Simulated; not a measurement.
A one-shot G0W0 calculation of Ca2Si in the antifluorite structure with a plane-wave code, at the level G0W0@r2SCAN with 345 empty bands, a screening cutoff of 140 eV and a 4×4×4 mesh. The geometry is the r2SCAN minimum.

input.yaml:
```yaml
crystal:
  lattice:
    - [0.0, 3.579713833, 3.579713833]
    - [3.579713833, 0.0, 3.579713833]
    - [3.579713833, 3.579713833, 0.0]
  atoms:
    - { symbol: Si, position: [0.0, 0.0, 0.0] }
    - { symbol: Ca, position: [0.25, 0.25, 0.25] }
    - { symbol: Ca, position: [0.75, 0.75, 0.75] }
kpoints:
  mp_grid: { grid: [4, 4, 4] }
hamiltonian:
  xc: r2scan
scf:
  occupations: { method: fixed }
gw:
  n_empty_bands: 345
  ecut_chi: 140
  qp_bands: [v2, c2]
  qp_kpoints: band_edges
  screening: { model: contour_deformation }
```

Run as `dft run input.yaml --threads 2 --pin off --max-ram 3686MiB --backend cpu --events-out ev --progress --plain --runs-dir out`. It took 110 s on 2 threads of Arm Neoverse V1 (shared host), load about 0.5 per core; peak host memory 0.91 GiB.

The log, with set-up remarks and timings taken out:
```
Pseudopotential: Si, paw, valence charge 4, recommended cutoff 500 eV (meta_gga)
Pseudopotential: Ca, paw, valence charge 10, recommended cutoff 500 eV (meta_gga)
Functional definition: r2SCAN
Crystal: 3 atoms, lattice volume = 91.743 Å³
Basis set: ecut = 500 eV, 2277 PW (Γ)
Bands: 16, of which v1, the nominal top of the filled ones, is band 12 counted from 1 (11 counted from 0)
Symmetry: 48 space group operations
Space group: Fm-3m (ITA 225)
k-points: 8 of 64
preconditioner: auto → none  [insulator: Δε(μ)=0.844 eV  ℏωp=11.0 eV]
Free energy (F): -4284.038727 eV
Fermi energy:    5.032664 eV
--- G₀W₀: contour deformation, 7 samples at zero and on the imaginary axis and 2 off it, 64 q-points, 345 empty bands' worth ---
    ik  band        ε_KS         Σx   Σc(E_QP)       V_xc       Z   E_QP_lin       E_QP  E_QP is
     0    11      4.6784   -12.3092     0.9916   -11.0876  0.6840     4.4444     4.4484  root
     0    12      4.6784   -12.3092     0.9916   -11.0876  0.6840     4.4444     4.4484  root
     0    13      7.2840    -6.0973    -4.9041   -11.5707  0.6952     7.8886     7.8532  root
     0    14      7.2840    -6.0973    -4.9041   -11.5707  0.6952     7.8886     7.8532  root
     1    11      4.8341   -12.4386     0.9690   -11.2133  0.6887     4.5731     4.5778  root
     1    12      4.8341   -12.4386     0.9690   -11.2133  0.6887     4.5731     4.5778  root
     1    13      7.4656    -5.9268    -4.8109   -11.2316  0.6934     7.9847     7.9595  root
     1    14      7.4656    -5.9268    -4.8109   -11.2316  0.6934     7.9847     7.9595  root
     2    11      4.9945   -12.5983     0.9705   -11.3367  0.6927     4.6976     4.7034  root
     2    12      4.9945   -12.5983     0.9705   -11.3367  0.6927     4.6976     4.7034  root
     2    13      7.8247    -5.6199    -4.6159   -10.5805  0.6798     8.1751     8.1694  root
     2    14      7.8247    -5.6199    -4.6159   -10.5805  0.6798     8.1751     8.1694  root
     3    11      4.8600   -12.4878     1.0723   -11.0996  0.6900     4.5368     4.5442  root
     3    12      4.8600   -12.4878     1.0723   -11.0996  0.6900     4.5368     4.5442  root
     3    13      6.8392    -5.3793    -4.0309    -9.6495  0.7070     7.0818     7.0784  root
     3    14      7.6710    -6.2069    -5.2111   -12.0095  0.6847     8.3030     8.2624  root
     4    11      4.4568   -12.1951     1.2703   -10.5376  0.6764     4.0546     4.0696  root
     4    12      5.0079   -12.6174     1.0702   -11.1955  0.6936     4.6471     4.6563  root
     4    13      6.5841    -5.1391    -3.8062    -9.1097  0.7128     6.7500     6.7485  root
     4    14      7.9923    -6.5262    -4.6736   -11.6048  0.6946     8.4102     8.3973  root
     5    11      4.3580   -12.2943     1.3458   -10.5699  0.6691     3.9654     3.9795  root
     5    12      4.9827   -12.5649     0.9433   -11.3373  0.6925     4.6928     4.6983  root
     5    13      7.1216    -5.3717    -4.3060    -9.9618  0.6978     7.4116     7.4058  root
     5    14      7.8238    -5.6495    -4.6877   -10.7299  0.6810     8.2208     8.2165  root
     6    11      5.0327   -12.6680     1.1761   -11.0817  0.6947     4.6091     4.6224  root
     6    12      5.0327   -12.6680     1.1761   -11.0817  0.6947     4.6091     4.6224  root
     6    13      5.8119    -4.7534    -3.3017    -8.1070  0.7230     5.8638     5.8636  root
     6    14      7.1682    -5.9591    -4.2957   -10.5297  0.7120     7.4480     7.4431  root
     7    11      3.8915   -12.1399     1.5680   -10.2129  0.6331     3.5094     3.5325  root
     7    12      4.7390   -11.7137     1.1854   -10.0754  0.6919     4.2664     4.2860  root
     7    13      6.4309    -5.8663    -3.6805    -9.7779  0.7105     6.6646     6.6619  root
     7    14      8.0879    -6.6222    -5.0488   -12.1906  0.6836     8.6323     8.6075  root
```

The points are ik 0 = (0, 0, 0) (Γ), ik 1 = (0, 0, 1/4), ik 2 = (0, 0, -1/2), ik 3 = (0, 1/4, 1/4), ik 4 = (0, 1/4, -1/2), ik 5 = (0, 1/4, -1/4), ik 6 = (0, -1/2, -1/2), ik 7 = (1/4, -1/2, -1/4); band 12 is the last filled one.

Over the mesh points the r2SCAN gap of 0.78 eV becomes a quasiparticle gap of 1.16 eV (k = (0, 0, -1/2) to k = (0, -1/2, -1/2)), a change of +0.38 eV. Renormalisation factors Z lie between 0.63 and 0.72. G0W0 here is at a finite number of bands, screening cutoff and k mesh, not at the basis limit.

No spin polarisation. The prototype was imposed, so other structures may be more stable.

For so narrow a gap this mesh doesn't settle the screening, and the bands and cutoff are finite.
